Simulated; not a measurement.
Input

```yaml
crystal:
  lattice:
    - [0.0, 2.0190964705, 2.0190964705]
    - [2.0190964705, 0.0, 2.0190964705]
    - [2.0190964705, 2.0190964705, 0.0]
  atoms:
    - { symbol: Mo, position: [0.0, 0.0, 0.0] }
hamiltonian:
  xc: lda
  pseudopotentials:
    kind: paw
    paw:
      Mo: "pseudopotentials/Mo.paw"
basis:
  ecutwfc: 420
  fft_grid_basis: typed
kpoints:
  mp_grid: { grid: [15, 15, 15], shift: [0, 0, 0] }
magnetization:
  spin_polarized: false
scf:
  occupations: { method: fermi_dirac, width: 0.1 }
  lower_state_search: "off"
output:
  stress: true
```

Terminal output

```
Warning: the record states the generating functional pbe (its physics header spells it `PBE`), which answers neither for hamiltonian.xc's functional nor for the lda family's — results may be inconsistent (PPs are generated against a specific XC)
Engine: dft, aarch64-unknown-linux-gnu
Pseudopotentials: kind: paw
Pseudopotential: Mo, paw, valence charge 14, recommended cutoff 420 eV (normal) 
Functional definition: SPW92
  exchange = slater_x
  correlation = pw_c
Crystal: 1 atoms, lattice volume = 16.463 Å³
Basis set: ecut = 420 eV, 331 PW (Γ)
Bands: 11, of which v1, the nominal top of the filled ones, is band 7 counted from 1 (6 counted from 0)
Symmetry: 48 space group operations
Space group: Fm-3m (ITA 225), of the structure as read, at distance tolerance 2.5e-5 Å
k-points: 120 of 3375
Non-local potential: Mo, projectors of the file, l = 0: 3, l = 1: 2, l = 2: 2, l = 3: 1
PAW form: soft (Blöchl's): semilocal exchange-correlation on the pseudo side does not see the compensation charge
PAW frozen core: Mo, regenerated for the run's functional, and the local potential with it (the file was generated under x = pbe(κ = 0.804, μ = 0.2195149727645171), c = pbe(β = 0.06672455060314922))
PAW one-centre angular grid: Mo, 590 points (default); XC on 64 Gauss nodes
Initial density: superposition of atomic densities (neutral atoms: chi_scale 0, normalization atom), corrected by the library's trained network
Initial wavefunctions: pseudopotential atomic-orbital guess
Functional: x = slater, c = lda
SCF iter   1: F=—  HF=-4842.377260 eV  |F-HF|=—  |Δ(HF+E_count)|=         —  Δρ=6.39e-3  dr2=3.07e-3  ethr=1.77e-3  ⟨swp⟩=5.0  Hψ=7719  notcnv=0
SCF iter   2: F=—  HF=-4842.376760 eV  |F-HF|=—  |Δ(HF+E_count)|=   5.00e-4  Δρ=2.95e-3  dr2=2.97e-4  ethr=2.19e-5  ⟨swp⟩=2.1  Hψ=2602  notcnv=0
SCF iter   3: F=—  HF=-4842.376807 eV  |F-HF|=—  |Δ(HF+E_count)|=   4.70e-5  Δρ=9.20e-4  dr2=3.56e-5  ethr=2.12e-6  ⟨swp⟩=1.0  Hψ=1318  notcnv=0
SCF iter   4: F=—  HF=-4842.376812 eV  |F-HF|=—  |Δ(HF+E_count)|=   5.34e-6  Δρ=4.63e-5  dr2=1.51e-7  ethr=2.54e-7  ⟨swp⟩=2.0  Hψ=2129  notcnv=0
iter 5 did not close the SCF: its close was put off for the readings that it lacked (scf_convergence_deferred on its scf_iter line)
SCF iter   5: F=-4842.376812 eV  HF=-4842.376812 eV  |F-HF|=1.24e-8  |Δ(HF+E_count)|=   1.83e-8  Δρ=1.32e-5  dr2=1.43e-8  ethr=1.08e-9  ⟨swp⟩=2.0  Hψ=2166  notcnv=0
SCF iter   6: F=-4842.376812 eV  HF=-4842.376812 eV  |F-HF|=8.50e-10  |Δ(HF+E_count)|=   6.19e-9  Δρ=3.91e-6  dr2=1.02e-9  ethr=1.02e-10  ⟨swp⟩=1.9  Hψ=4339  notcnv=0
SCF 1 converged in 6 iterations: F = -4842.376812 eV  dr2 = 1.02e-9
SCF converged after 6 iterations
Free energy (F): -4842.376812 eV
Harris-Foulkes:  -4842.376812 eV  (|F-HF|=8.50e-10)
Internal energy: -4842.331863 eV  (E = F + TS)
E sigma→0 (E₀):  -4842.354338 eV
Entropy (-TS):   -0.044949 eV (-44.949 meV/atom)
Fermi energy:    19.164919 eV
--- Per-component energies (eV) ---
  E_band       = -73.004828
  E_kinetic    = 439.745728
  E_local      = -828.999023  (includes V_loc(G=0)·N_el)
  E_nonlocal   = 147.998362
  E_hartree    = 271.599994
  E_xc         = -181.619491
  E_vxc        = -227.608400  (∫ρ·V_xc dr)
  E_paw        = -3089.328954  (= ΣΔE_a)
  E_vpaw       = -147.340745  (= ΣTr[D̂ρ^β])
  E_aug_tail   = 0.000026  (compensation charges beyond the density's cutoff)
  E_ewald      = -1602.201322
  E_core_change = 0.472816  (= ΣΔE_core)
  E_smearing   = -0.044949  (= −TS)
  E_closure    = 0.000000  (closes the sum)
  Σ components = -4842.376812   (vs F -4842.376812, Δ=0.00e0)
--- Stress (GPa, compression-positive) ---
      -17.262596       0.000000       0.000000
        0.000000     -17.262596       0.000000
        0.000000      -0.000000     -17.262596
  P = ⅓ Tr σ = -17.2626 GPa (-172.626 kbar)
```

Run time: the run behind this took 0.8 s of wall time on 2 threads of Arm Neoverse V1. The host was shared, and the program was a development build.
